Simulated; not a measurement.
All numbers below come from an electronic-structure code, DFT PBE, scalar-relativistic, plane waves, PAW. Several structures of Cs2SnW3 from a search were relaxed, and the powder pattern of one of them was computed from 10° to 70° in 2θ (λ = 1.5406 Å).

Cu Kα1 powder pattern (kinematic, no thermal factors).
| 2θ (°) | relative intensity |
| --- | --- |
| 14.53 | 75 |
| 19.88 | 3 |
| 19.88 | 3 |
| 19.90 | 7 |
| 20.88 | 13 |
| 20.98 | 3 |
| 21.06 | 3 |
| 21.30 | 15 |
| 21.38 | 15 |
| 21.86 | 100 |
| 24.17 | 6 |
| 24.37 | 29 |
| 24.49 | 31 |
| 24.92 | 8 |
| 25.04 | 9 |
| 25.27 | 37 |
| 29.03 | 26 |
| 29.28 | 21 |
| 29.30 | 40 |
| 29.44 | 19 |
| 29.98 | 25 |
| 30.14 | 24 |
| 30.43 | 12 |
| 34.77 | 3 |
| 34.81 | 3 |
| 34.82 | 3 |
| 34.87 | 7 |
| 35.52 | 2 |
| 35.61 | 2 |
| 35.88 | 4 |
| 35.93 | 4 |
| 35.96 | 5 |
| 36.14 | 5 |
| 36.85 | 13 |
| 37.30 | 10 |
| 37.38 | 10 |
| 37.78 | 10 |
| 37.95 | 9 |
| 38.42 | 8 |
| 38.51 | 7 |
| 40.38 | 31 |
| 40.38 | 32 |
| 40.44 | 24 |
| 40.64 | 3 |
| 40.76 | 3 |
| 40.78 | 35 |
| 40.87 | 18 |
| 40.95 | 18 |
| 41.22 | 28 |
| 41.30 | 26 |
| 41.33 | 3 |
| 41.36 | 5 |
| 41.49 | 17 |
| 41.57 | 3 |
| 41.69 | 3 |
| 41.88 | 3 |
| 42.21 | 3 |
| 42.33 | 3 |
| 42.50 | 13 |
| 42.55 | 4 |
| 42.72 | 15 |
| 42.74 | 4 |
| 42.87 | 15 |
| 43.08 | 5 |
| 43.39 | 8 |
| 43.55 | 8 |
| 43.85 | 14 |
| 44.58 | 11 |
| 45.08 | 3 |
| 45.23 | 3 |
| 45.47 | 5 |
| 45.80 | 13 |
| 45.94 | 2 |
| 46.01 | 12 |
| 46.23 | 2 |
| 46.75 | 7 |
| 46.97 | 7 |
| 47.00 | 2 |
| 47.15 | 2 |
| 47.38 | 9 |
| 48.35 | 3 |
| 48.69 | 8 |
| 48.90 | 8 |
| 49.51 | 12 |
| 49.61 | 4 |
| 49.82 | 4 |
| 49.93 | 6 |
| 50.18 | 6 |
| 50.20 | 6 |
| 50.40 | 5 |
| 50.57 | 5 |
| 51.12 | 13 |
| 51.40 | 13 |
| 51.40 | 5 |
| 51.73 | 6 |
| 51.90 | 7 |
| 52.53 | 10 |
| 52.61 | 6 |
| 52.78 | 6 |
| 54.45 | 7 |
| 54.90 | 1 |
| 54.95 | 9 |
| 55.00 | 1 |
| 55.18 | 1 |
| 55.25 | 1 |
| 55.27 | 9 |
| 55.76 | 2 |
| 55.98 | 2 |
| 56.10 | 2 |
| 56.31 | 3 |
| 56.35 | 4 |
| 56.44 | 3 |
| 56.49 | 3 |
| 56.63 | 3 |
| 56.67 | 3 |
| 57.08 | 1 |
| 57.09 | 1 |
| 57.21 | 2 |
| 57.24 | 7 |
| 57.28 | 5 |
| 57.31 | 1 |
| 57.34 | 5 |
| 57.56 | 2 |
| 57.93 | 2 |
| 58.27 | 3 |
| 58.35 | 3 |
| 58.39 | 4 |
| 58.57 | 4 |
| 58.90 | 1 |
| 58.90 | 3 |
| 59.18 | 3 |
| 59.31 | 3 |
| 59.58 | 3 |
| 60.00 | 3 |
| 60.16 | 2 |
| 60.19 | 3 |
| 60.28 | 1 |
| 60.74 | 3 |
| 60.76 | 7 |
| 61.10 | 3 |
| 61.62 | 2 |
| 61.74 | 2 |
| 62.31 | 2 |
| 62.67 | 2 |
| 62.99 | 1 |
| 63.31 | 2 |
| 63.34 | 1 |
| 63.35 | 1 |
| 63.73 | 2 |
| 63.87 | 1 |
| 63.94 | 2 |
| 64.11 | 1 |
| 64.11 | 2 |
| 64.70 | 2 |
| 64.88 | 2 |
| 65.26 | 1 |
| 65.88 | 1 |
| 66.02 | 1 |
| 66.57 | 4 |
| 67.21 | 2 |
| 67.61 | 2 |
| 68.95 | 6 |
| 69.01 | 2 |
| 69.15 | 2 |
| 69.35 | 6 |
| 69.36 | 7 |

Problem. Which structure gives it?
A.

```cif
data_structure
_symmetry_space_group_name_H-M 'P6/mmm'
_symmetry_Int_Tables_number 191
_cell_length_a 5.3950
_cell_length_b 5.3950
_cell_length_c 12.7670
_cell_angle_alpha 90.000
_cell_angle_beta 90.000
_cell_angle_gamma 120.000
_cell_volume 321.80
loop_
_atom_site_label
_atom_site_type_symbol
_atom_site_symmetry_multiplicity
_atom_site_Wyckoff_symbol
_atom_site_fract_x
_atom_site_fract_y
_atom_site_fract_z
_atom_site_occupancy
Cs1 Cs 2 e 0.00000 0.00000 0.77318 1
Sn1 Sn 1 b 0.00000 0.00000 0.50000 1
W1 W 3 g 0.50000 0.00000 0.50000 1
```

B.

```cif
data_structure
_symmetry_space_group_name_H-M 'P-4m2'
_symmetry_Int_Tables_number 115
_cell_length_a 4.2166
_cell_length_b 4.2166
_cell_length_c 12.1944
_cell_angle_alpha 90.000
_cell_angle_beta 90.000
_cell_angle_gamma 90.000
_cell_volume 216.82
loop_
_atom_site_label
_atom_site_type_symbol
_atom_site_symmetry_multiplicity
_atom_site_Wyckoff_symbol
_atom_site_fract_x
_atom_site_fract_y
_atom_site_fract_z
_atom_site_occupancy
Cs1 Cs 2 g 0.50000 0.00000 0.31616 1
Sn1 Sn 1 b 0.50000 0.50000 0.00000 1
W1 W 1 a 0.00000 0.00000 0.00000 1
W2 W 2 g 0.50000 0.00000 0.86465 1
```

C.

```cif
data_structure
_symmetry_space_group_name_H-M 'P1'
_symmetry_Int_Tables_number 1
_cell_length_a 5.1534
_cell_length_b 5.1542
_cell_length_c 12.1979
_cell_angle_alpha 87.536
_cell_angle_beta 87.884
_cell_angle_gamma 60.031
_cell_volume 280.37
loop_
_atom_site_label
_atom_site_type_symbol
_atom_site_symmetry_multiplicity
_atom_site_Wyckoff_symbol
_atom_site_fract_x
_atom_site_fract_y
_atom_site_fract_z
_atom_site_occupancy
Cs1 Cs 1 a 0.29174 0.46713 0.21303 1
Cs2 Cs 1 a 0.93128 0.08939 0.77826 1
Sn1 Sn 1 a 0.94842 0.11769 0.41536 1
W1 W 1 a 0.94392 0.60824 0.53114 1
W2 W 1 a 0.44244 0.60794 0.53124 1
W3 W 1 a 0.44220 0.10962 0.53098 1
```

D.

```cif
data_structure
_symmetry_space_group_name_H-M 'P4mm'
_symmetry_Int_Tables_number 99
_cell_length_a 3.2463
_cell_length_b 3.2463
_cell_length_c 16.1093
_cell_angle_alpha 90.000
_cell_angle_beta 90.000
_cell_angle_gamma 90.000
_cell_volume 169.76
loop_
_atom_site_label
_atom_site_type_symbol
_atom_site_symmetry_multiplicity
_atom_site_Wyckoff_symbol
_atom_site_fract_x
_atom_site_fract_y
_atom_site_fract_z
_atom_site_occupancy
Cs1 Cs 1 a 0.00000 0.00000 0.99609 1
Cs2 Cs 1 b 0.50000 0.50000 0.50234 1
Sn1 Sn 1 b 0.50000 0.50000 0.19082 1
W1 W 1 a 0.00000 0.00000 0.71601 1
W2 W 1 a 0.00000 0.00000 0.30881 1
W3 W 1 b 0.50000 0.50000 0.78593 1
```

Solution. C. Its strongest line, at 2θ = 21.86°, has d = λ/(2 sin θ) = 4.062 Å and is the (0 0 3) reflection of the conventional P1 cell with a = 5.153 Å, b = 5.154 Å, c = 12.198 Å, α = 87.5°, β = 87.9°, γ = 60.0°. The others have their strongest lines at 20.9° (P6/mmm); 25.7° (P-4m2); 32.2° (P4mm). In energy it is the lowest of those shown.

These are computed cells and needn't be stable.

Time and hardware: 4 of the runs behind this (PBE cell relaxation; inputs of 6 atoms) needed 1.9 to 8.8 min of wall time each, on 1 to 4 threads of Arm Neoverse V2. Launch command of the longest: `dft run input.yaml --threads 4 --pin off --max-ram 10240MiB --backend cpu --events-out ev --progress --plain --runs-dir out`. The hosts were shared with other jobs. The program was a development build.
